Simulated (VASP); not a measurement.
# Lattice of CoO across functionals and dispersion corrections, part 2 of 7

How close do the usual functionals, with and without dispersion, come to the cell of CoO? The start is a cell from a database of measured crystal structures.

VASP 6.6.1, plane waves and PAW; the level of theory is named at each step.

So far. Step 2 (Magnetic order: ferromagnetic): The run ends ferromagnetic with a largest moment of 2.72 μB, and the mesh shows no gap.

### Step 3. Magnetic order: antiferromagnetic, q = (0, 0, 1/2)

This step: LDA, DFT+U (Co d 4 eV), spin-polarised from an antiferromagnetic start; plane waves and PAW (Co, O) (VASP 6.6.1).

System of this step: CoO. It takes space group Fm-3m (No. 225, cubic). The conventional cell has a = 4.263 Å, b = 4.263 Å, c = 4.263 Å, α = 90.00°, β = 90.00°, γ = 90.00°. Co has 6 O at 2.13 Å nearest. O has 6 Co at 2.13 Å nearest. Farther neighbours and most contacts between anions are not listed.

Next, a pattern with opposite moments, which needs a doubled cell; q is given in the reciprocal vectors of the primitive cell.

File INCAR:

```
SYSTEM = CoO
PREC = Accurate
ENCUT = 520
EDIFF = 1E-06
NELM = 100
ISMEAR = -1
SIGMA = 0.05
LREAL = .FALSE.
ALGO = Normal
GGA = CA
NBANDS = 23
ISPIN = 2
MAGMOM = 2 -2 0 0
LDAU = .TRUE.
LDAUTYPE = 2
LDAUL = 2 -1
LDAUU = 4 0
LDAUJ = 0 0
LDAUPRINT = 1
LASPH = .TRUE.
LMAXMIX = 4
LORBIT = 11
LWAVE = .FALSE.
LCHARG = .FALSE.
KPAR = 4
ISIF = 2
```

File POSCAR:

```
CoO
1.0
    0.0000000000      2.1315000000      2.1315000000
    2.1315000000      0.0000000000      2.1315000000
    4.2630000000      4.2630000000      0.0000000000
Co O
2 2
Direct
    0.0000000000      0.0000000000      0.0000000000
    0.0000000000      0.0000000000      0.5000000000
    0.5000000000      0.5000000000      0.2500000000
    0.5000000000      0.5000000000      0.7500000000
```

File KPOINTS:

```
Automatic mesh
0
Gamma
9 9 9
0 0 0
```

PAW data sets: Co and O (PBE family, release 64).

On the command line:

```bash
mpirun -np 4 vasp_std
```

Numbers of over 12 decimals in the logs are rounded to 6 here.

Output:

```text
[banner, memory and clock lines left out]
running    4 mpi-ranks, on    1 nodes
 distrk:  each k-point on    1 cores,    4 groups
 distr:  one band on    1 cores,    1 groups

 POSCAR found type information on POSCAR CoO
 POSCAR found :  2 types and       4 ions
 [... a notice as in an earlier step ...]

 LDA part: xc-table for (Slater(with rela. corr.)+CA(PZ))
 , standard interpolation
 POSCAR, INCAR and KPOINTS ok, starting setup
 FFT: planning ... GRIDC
 FFT: planning ... GRID_SOFT
 FFT: planning ... GRID
 WAVECAR not read
 entering main loop
       N       E                     dE             d eps       ncg     rms          rms(c)
DAV:   1     0.240825750094E+03    0.24083E+03   -0.14161E+04  7916   0.160E+03
DAV:   2    -0.213596103046E+01   -0.24296E+03   -0.22106E+03  8233   0.343E+02
DAV:   3    -0.273295553816E+02   -0.25194E+02   -0.24165E+02  9143   0.130E+02
DAV:   4    -0.279057027937E+02   -0.57615E+00   -0.57417E+00  8809   0.203E+01
DAV:   5    -0.279228860017E+02   -0.17183E-01   -0.17182E-01 10488   0.333E+00    0.226E+01
DAV:   6    -0.253321269324E+02    0.25908E+01   -0.28449E+01 11083   0.983E+01    0.243E+01
DAV:   7    -0.250591929161E+02    0.27293E+00   -0.95575E+00  9411   0.608E+01    0.106E+01
DAV:   8    -0.251508058365E+02   -0.91613E-01   -0.99422E-01  9681   0.108E+01    0.659E+00
DAV:   9    -0.252024269520E+02   -0.51621E-01   -0.47694E-01 14114   0.995E+00    0.231E+00
DAV:  10    -0.253711751741E+02   -0.16875E+00   -0.49222E-01 10858   0.469E+00    0.359E+00
DAV:  11    -0.251697174521E+02    0.20146E+00   -0.77936E-01 11608   0.469E+00    0.113E+00
DAV:  12    -0.251537966182E+02    0.15921E-01   -0.74550E-02 11821   0.250E+00    0.441E-01
DAV:  13    -0.251513114707E+02    0.24851E-02   -0.27814E-02 11157   0.884E-01    0.123E-01
DAV:  14    -0.251512283993E+02    0.83071E-04   -0.23162E-03 12063   0.280E-01    0.558E-02
DAV:  15    -0.251513436590E+02   -0.11526E-03   -0.60158E-04 10177   0.146E-01    0.563E-02
DAV:  16    -0.251513265066E+02    0.17152E-04   -0.47035E-05 11499   0.119E-01    0.432E-02
DAV:  17    -0.251512972393E+02    0.29267E-04   -0.11813E-04 12012   0.791E-02    0.294E-02
DAV:  18    -0.251512872132E+02    0.10026E-04   -0.28229E-05  9791   0.236E-02    0.199E-02
DAV:  19    -0.251512800452E+02    0.71680E-05   -0.64466E-05  5735   0.305E-02    0.496E-03
DAV:  20    -0.251512800782E+02   -0.32976E-07   -0.23995E-06  4830   0.115E-02
   1 F= -.25151280E+02 E0= -.25116484E+02  d E =-.695924E-01  mag=     0.0000
```

The job ended after 79 s (4 MPI ranks of AMD EPYC 7R43, shared host; peak memory 0.82 GiB).

Parts of OUTCAR (step 3):

```text
  LATTYP: Found a trigonal (rhomboedric) cell.
 ALAT       =     5.2210873867
 COS(alpha) =     0.8333333333

 Subroutine GETGRP returns: Found 12 space group operations
 (whereof 12 operations were pure point group operations)

The static configuration has the point symmetry D_3d.

 Found     85 irreducible k-points:

   k-points           NKPTS =     85   k-points in BZ     NKDIM =     85   number of bands    NBANDS=     23

   dimension x,y,z NGX =    24 NGY =   24 NGZ =   48
   dimension x,y,z NGXF=    48 NGYF=   48 NGZF=   96

   ENCUT  =  520.0 eV  38.22 Ry    6.18 a.u.   5.60  5.60 11.21*2*pi/ulx,y,z

   NELECT =      30.0000    total number of electrons

atom =   1  type =  1  l = 2

 onsite density matrix

spin component  1

  0.9695  0.0001 -0.0000  0.0001 -0.0000
  0.0001  0.9695 -0.0000 -0.0001  0.0000
 -0.0000 -0.0000  1.0042 -0.0000 -0.0000
  0.0001 -0.0001 -0.0000  0.9695 -0.0000
 -0.0000  0.0000 -0.0000 -0.0000  1.0042

spin component  2

  0.6542 -0.0171 -0.0356 -0.0171  0.0000
 -0.0171  0.6542 -0.0178  0.0171  0.0308
 -0.0356 -0.0178  0.1636 -0.0178  0.0000
 -0.0171  0.0171 -0.0178  0.6542 -0.0308
  0.0000  0.0308  0.0000 -0.0308  0.1636

 occupancies and eigenvectors

  o =  0.1596  v =  0.0000  0.0000  0.0000  0.0000  0.0000  0.0737  0.0294  0.9890  0.0444  0.1164      0.0000  0.0000  0.0000  0.0000  0.0000  0.0000  0.0000  0.0000  0.0000  0.0000
  o =  0.1596  v =  0.0000  0.0000  0.0000  0.0000  0.0000 -0.0087 -0.0682 -0.1164  0.0595  0.9890      0.0000  0.0000  0.0000  0.0000  0.0000  0.0000  0.0000  0.0000  0.0000  0.0000
  o =  0.6411  v =  0.0000  0.0000  0.0000  0.0000  0.0000  0.2961  0.8039 -0.0331 -0.5077  0.0847      0.0000  0.0000  0.0000  0.0000  0.0000  0.0000  0.0000  0.0000  0.0000  0.0000
  o =  0.6411  v =  0.0000  0.0000  0.0000  0.0000  0.0000  0.7573  0.1222 -0.0847  0.6351 -0.0331      0.0000  0.0000  0.0000  0.0000  0.0000  0.0000  0.0000  0.0000  0.0000  0.0000
  o =  0.6884  v =  0.0000  0.0000  0.0000  0.0000  0.0000 -0.5774  0.5774  0.0000  0.5774 -0.0000      0.0000  0.0000  0.0000  0.0000  0.0000  0.0000  0.0000  0.0000  0.0000  0.0000
  o =  0.9692  v =  0.5774 -0.5774  0.0000 -0.5774 -0.0000  0.0000  0.0000  0.0000  0.0000  0.0000      0.0000  0.0000  0.0000  0.0000  0.0000  0.0000  0.0000  0.0000  0.0000  0.0000
  o =  0.9696  v =  0.7276  0.0429  0.0011  0.6847  0.0006  0.0000  0.0000  0.0000  0.0000  0.0000      0.0000  0.0000  0.0000  0.0000  0.0000  0.0000  0.0000  0.0000  0.0000  0.0000
  o =  0.9696  v = -0.3705 -0.8154 -0.0006  0.4448  0.0011  0.0000  0.0000  0.0000  0.0000  0.0000      0.0000  0.0000  0.0000  0.0000  0.0000  0.0000  0.0000  0.0000  0.0000  0.0000
  o =  1.0042  v =  0.0010  0.0005 -1.0000  0.0005 -0.0000  0.0000  0.0000  0.0000  0.0000  0.0000      0.0000  0.0000  0.0000  0.0000  0.0000  0.0000  0.0000  0.0000  0.0000  0.0000
  o =  1.0042  v =  0.0000  0.0009 -0.0000 -0.0009  1.0000  0.0000  0.0000  0.0000  0.0000  0.0000      0.0000  0.0000  0.0000  0.0000  0.0000  0.0000  0.0000  0.0000  0.0000  0.0000

atom =   2  type =  1  l = 2

 onsite density matrix

spin component  1

  0.6542 -0.0171 -0.0356 -0.0171 -0.0000
 -0.0171  0.6542 -0.0178  0.0171  0.0308
 -0.0356 -0.0178  0.1636 -0.0178 -0.0000
 -0.0171  0.0171 -0.0178  0.6542 -0.0308
 -0.0000  0.0308 -0.0000 -0.0308  0.1636

spin component  2

  0.9695  0.0001 -0.0000  0.0001  0.0000
  0.0001  0.9695 -0.0000 -0.0001  0.0000
 -0.0000 -0.0000  1.0042 -0.0000  0.0000
  0.0001 -0.0001 -0.0000  0.9695 -0.0000
  0.0000  0.0000  0.0000 -0.0000  1.0042

 occupancies and eigenvectors

  o =  0.1596  v = -0.0124  0.0572 -0.1666 -0.0696 -0.9818  0.0000  0.0000  0.0000  0.0000  0.0000      0.0000  0.0000  0.0000  0.0000  0.0000  0.0000  0.0000  0.0000  0.0000  0.0000
  o =  0.1596  v = -0.0732 -0.0474 -0.9818 -0.0258  0.1666  0.0000  0.0000  0.0000  0.0000  0.0000      0.0000  0.0000  0.0000  0.0000  0.0000  0.0000  0.0000  0.0000  0.0000  0.0000
  o =  0.6411  v = -0.0001  0.7041  0.0000 -0.7042  0.0909  0.0000  0.0000  0.0000  0.0000  0.0000      0.0000  0.0000  0.0000  0.0000  0.0000  0.0000  0.0000  0.0000  0.0000  0.0000
  o =  0.6411  v = -0.8131 -0.4066  0.0909 -0.4065 -0.0000  0.0000  0.0000  0.0000  0.0000  0.0000      0.0000  0.0000  0.0000  0.0000  0.0000  0.0000  0.0000  0.0000  0.0000  0.0000
  o =  0.6884  v = -0.5774  0.5774 -0.0000  0.5774 -0.0000  0.0000  0.0000  0.0000  0.0000  0.0000      0.0000  0.0000  0.0000  0.0000  0.0000  0.0000  0.0000  0.0000  0.0000  0.0000
  o =  0.9692  v =  0.0000  0.0000  0.0000  0.0000  0.0000 -0.5774  0.5774 -0.0000  0.5774  0.0000      0.0000  0.0000  0.0000  0.0000  0.0000  0.0000  0.0000  0.0000  0.0000  0.0000
  o =  0.9696  v =  0.0000  0.0000  0.0000  0.0000  0.0000  0.3123 -0.4972  0.0005  0.8095  0.0011      0.0000  0.0000  0.0000  0.0000  0.0000  0.0000  0.0000  0.0000  0.0000  0.0000
  o =  0.9696  v =  0.0000  0.0000  0.0000  0.0000  0.0000  0.7544  0.6477  0.0011  0.1067 -0.0005      0.0000  0.0000  0.0000  0.0000  0.0000  0.0000  0.0000  0.0000  0.0000  0.0000
  o =  1.0042  v =  0.0000  0.0000  0.0000  0.0000  0.0000 -0.0010 -0.0005  1.0000 -0.0005 -0.0000      0.0000  0.0000  0.0000  0.0000  0.0000  0.0000  0.0000  0.0000  0.0000  0.0000
  o =  1.0042  v =  0.0000  0.0000  0.0000  0.0000  0.0000  0.0000  0.0009  0.0000 -0.0009  1.0000      0.0000  0.0000  0.0000  0.0000  0.0000  0.0000  0.0000  0.0000  0.0000  0.0000

 E-fermi :   6.8798

 spin component 1
 k-point     1 :       0.0000    0.0000    0.0000
  band No.  band energies     occupation
    ...
     12       4.8995      1.00000
     13       4.8995      1.00000
     14       6.4251      0.99989
     15       6.4251      0.99989
     16       6.5598      0.99834
     17       8.7570      0.00000
     18       9.8948      0.00000
     19       9.8948      0.00000
     20      12.6572      0.00000
     21      17.0090      0.00000
    ...

 k-point     2 :       0.1111    0.0000    0.0000
  band No.  band energies     occupation
    ...
     12       5.2779      1.00000
     13       5.3757      1.00000
     14       6.3952      0.99994
     15       6.5584      0.99839
     16       6.5972      0.99650
     17       9.5764      0.00000
     18       9.7229      0.00000
     19       9.7918      0.00000
     20      13.3799      0.00000
     21      16.8878      0.00000
    ...

 k-point     3 :       0.2222    0.0000    0.0000
  band No.  band energies     occupation
    ...
     12       5.4824      1.00000
     13       5.6200      1.00000
     14       6.2331      1.00000
     15       6.7256      0.95621
     16       6.7986      0.83519
     17       9.6755      0.00000
     18       9.6841      0.00000
     19      11.0605      0.00000
     20      14.5394      0.00000
     21      16.7318      0.00000
    ...

 k-point     4 :       0.3333    0.0000    0.0000
  band No.  band energies     occupation
    ...
     11       3.8537      1.00000
     12       5.3995      1.00000
     13       5.5247      1.00000
     14       6.1658      1.00000
     15       6.8742      0.52767
     16       6.9367      0.24257
     17       9.8120      0.00000
     18       9.9111      0.00000
     19      12.2056      0.00000
     20      14.3483      0.00000
    ...

  Total       -4.9605398     -4.9605398     -4.9605398      0.8671332     -0.8671332     -0.8671332
  in kB     -205.1745629   -205.1745629   -205.1745629     35.8657896    -35.8657896    -35.8657896
  external PRESSURE =    -205.1745629 kB  Pullay stress =       0.0000000 kB

  energy-cutoff  :      520.00
  volume of cell :       38.74
      direct lattice vectors                 reciprocal lattice vectors
     0.000000000  2.131500000  2.131500000    -0.234576589  0.234576589  0.234576589
     2.131500000  0.000000000  2.131500000     0.234576589 -0.234576589  0.234576589
     4.263000000  4.263000000  0.000000000     0.117288295  0.117288295 -0.117288295

 POSITION                                       TOTAL-FORCE (eV/Angst)
 -----------------------------------------------------------------------------------
      0.00000      0.00000      0.00000        -0.000000     -0.000000     -0.000000
      2.13150      2.13150      0.00000        -0.000000     -0.000000      0.000000
      2.13150      2.13150      2.13150        -0.000000     -0.000000      0.000000
      4.26300      4.26300      2.13150         0.000000      0.000000      0.000000
 -----------------------------------------------------------------------------------
    total drift:                                0.000000     -0.000000     -0.000000

  FREE ENERGIE OF THE ION-ELECTRON SYSTEM (eV)
  ---------------------------------------------------
  free  energy   TOTEN  =       -25.1512800782 eV

  energy  without entropy=      -25.0816877277  energy(sigma->0) =      -25.11648390

 total charge
# of ion       s       p       d       tot
------------------------------------------
    1        0.299   0.362   7.181   7.842
    2        0.299   0.362   7.181   7.842
    3        1.540   3.404   0.000   4.944
    4        1.540   3.404   0.000   4.944
--------------------------------------------------
tot          3.678   7.532  14.362  25.573

 magnetization (x)
# of ion       s       p       d       tot
------------------------------------------
    1        0.000  -0.001   2.626   2.625
    2       -0.000   0.001  -2.626  -2.625
    3        0.000   0.000   0.000   0.000
    4        0.000   0.000   0.000   0.000
--------------------------------------------------
tot          0.000   0.000   0.000   0.000

[... 6 further parts left out ...]
```

At this level the cell is under a tension of 20.5 GPa, so at these settings it is away from equilibrium.

This step gave:

| Item | Value |
| --- | --- |
| SCF cycles | 20 |
| electrons | 30 |
| bands | 23 |
| irreducible k-points | 85 |
| symmetry operations | 12 |
| free energy (TOTEN) | -25.15 eV |
| energy at zero smearing | -25.12 eV |
| Fermi energy | 6.880 eV |
| pressure | -20.52 GPa |

Spin moment in the PAW sphere by atom:

| atom | spin moment in the PAW sphere (μB) |
| --- | --- |
| Co1 | 2.62 |
| Co2 | -2.62 |
| O3 | 0.00 |
| O4 | 0.00 |

The energy lies -21.7 meV an atom from the first pattern. The run ends antiferromagnetic with a largest moment of 2.62 μB, and the mesh shows no gap.

(Continued in part 3 of 7.)

[Lines on the potential files, build, host, timing and source positions are cut from VASP's logs without a mark.]

[Logs are printed without paths, hosts, clocks, repeated set-up lines and the standing remarks that a program may print on its own settings, such as how far it seeks lower states.]

[Hosts, paths, dates, database ids (printed as entryN), source tags and the programs' standing remarks are cut or masked in the printed files.]

[A measured line is paired with the nearest computed mode of its activity, which favours agreement.]

[In band tables of VASP the shares of atoms and orbitals are scaled to a sum of 1 inside the atoms' spheres.]
